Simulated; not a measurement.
Computed with DFT PBE, scalar-relativistic, plane waves, PAW, and for the lanthanide a 4f-in-core norm-conserving potential. All cells share a 690 eV cutoff and Γ-centred k meshes spaced about 0.3 Å⁻¹ or finer (0.25 for metals, 2π included). No spin polarisation in the final relaxations.

All energies are static (0 K, no zero-point motion). All come from trial cells, and lower structures may exist.

Task: Order these relaxed structures of SmHf2H by energy, lowest first, with the energy over the lowest of them.
1. Space group P4/nmm (No. 129), tetragonal, a = 4.356 Å, c = 8.758 Å. Sm has 5 Hf at 3.27–3.42 Å, 1 H at 3.32 Å, 4 Sm at 3.85 Å and 4 Hf at 3.89 Å; Hf on a site of symmetry 4mm is surrounded by 1 H at 2.01 Å, 4 Hf at 3.04 Å and 5 Sm at 3.27–3.42 Å; Hf on a site of symmetry -4m2 has 4 H at 2.18 Å, 8 Hf at 3.04–3.08 Å and 4 Sm at 3.89 Å; H is surrounded by 1 Hf at 2.01 Å, 4 Hf at 2.18 Å, 4 H at 3.09 Å and 1 Sm at 3.32 Å.
2. Space group Immm (No. 71), orthorhombic, a = 3.386 Å, b = 4.295 Å, c = 11.076 Å. Around Sm lie 4 H at 2.73 Å, 2 Sm at 3.39 Å, 10 Hf at 3.40–3.47 Å and 2 Sm at 4.30 Å; Hf has 1 H at 2.14 Å, 4 Hf at 3.01 Å, 2 Hf at 3.39 Å and 5 Sm at 3.40–3.47 Å; H is surrounded by 2 Hf at 2.14 Å and 4 Sm at 2.73 Å.
3. Space group Amm2 (No. 38), orthorhombic, a = 3.191 Å, b = 3.162 Å, c = 15.835 Å. Sm has 4 Sm at 3.16–3.19 Å, 6 Hf at 3.39–3.54 Å and 2 H at 3.65 Å; around Hf on its first site lie 4 H at 2.25 Å, 8 Hf at 3.15–3.19 Å and 2 Sm at 3.54 Å; Hf on its second site has 1 H at 2.10 Å, 8 Hf at 3.15–3.19 Å and 4 Sm at 3.39 Å; around H lie 1 Hf at 2.10 Å, 4 Hf at 2.25 Å, 4 H at 3.16–3.19 Å and 2 Sm at 3.65 Å.

Result: 2 (0 meV/atom), 3 (12 meV/atom), 1 (42 meV/atom). Forms: 2 Immm; 3 Amm2; 1 P4/nmm. Counting Hf or Sm atoms around H (for each partner element, those within 1.25 times its shortest distance or 1.15 times the sum of covalent radii, where it is the nearest in units of that sum or under 1.3; a plus sign parts groups by distance over the sum of covalent radii): cell 2 has H 2+4; cell 3 has H 5; cell 1 has H 5.

For metals, differences of a few meV/atom aren't resolved. Spin–orbit coupling, which can matter for Hf, is left out. With hydrogen, zero-point motion can shift such differences by 10 meV/atom or more. Cells relaxed within their symmetry can be saddle points. Some structure types and database cells were kept out of the candidates from the start, so a known form may be missing.

The lanthanide is trivalent by construction, without f bands, f moments or other valences.

Cost: 6 of the runs behind this (inputs of 4 to 8 atoms; 1 unconverged or failed) lasted 3.3 to 14 min of wall time each (median 6.2 min), on 1 to 4 threads of Arm Neoverse V2. Launch command of the longest: `dft run input.yaml --threads 1 --pin off --max-ram 2816MiB --backend cpu --events-out ev --progress --plain --runs-dir out`. The hosts were shared with other jobs. The program was a development build.
